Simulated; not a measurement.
All numbers below come from DFT PBE, scalar-relativistic, plane waves, PAW. All cells share a 420 eV cutoff and Γ-centred k meshes spaced at most about 0.3 Å⁻¹ (about 0.25 or finer for metals, 2π included). No spin polarisation.

All energies are static (0 K, no zero-point motion).

Question: Which of these relaxed structures of Tl2SiI2 is the lowest in energy?
A.

```xyz
5
Lattice="5.3624 0.0000 0.0000 -2.6812 4.6440 0.0000 0.0000 0.0000 9.6057" Properties=species:S:1:pos:R:3 pbc="T T T"
Tl    2.6812    1.5480    6.3144
Tl    2.6812    1.5480    3.2912
Si    0.0000    0.0000    4.8028
I     2.6812    1.5480    0.0000
I     0.0000    0.0000    0.0000
```

B.

```xyz
5
Lattice="2.2155 -10.2343 0.0000 2.2155 10.2343 0.0000 0.0000 0.0000 4.4082" Properties=species:S:1:pos:R:3 pbc="T T T"
Tl    2.2155    1.6532    2.2041
Tl    2.2155   -1.6532    2.2041
Si    0.0000    0.0000    0.0000
I     2.2155    7.1997    0.0000
I     2.2155   -7.1997    0.0000
```

Answer: B. The other, A, lies 0.63 eV/atom higher. Forms: B Cmmm; A P-6m2. Both come from invented guesses. Even the lowest of the cells shown lies +0.04 eV/atom against the elements.

No dispersion correction is applied, so the spacing and binding between layers, chains or molecules are poorly described (Cmmm), and this can change margins and order among such cells. These runs have no spin–orbit coupling, which can matter for I and Tl. Cells relaxed within their symmetry can be saddle points. Some candidate types were left out of the draw beforehand, so a known form may be missing.
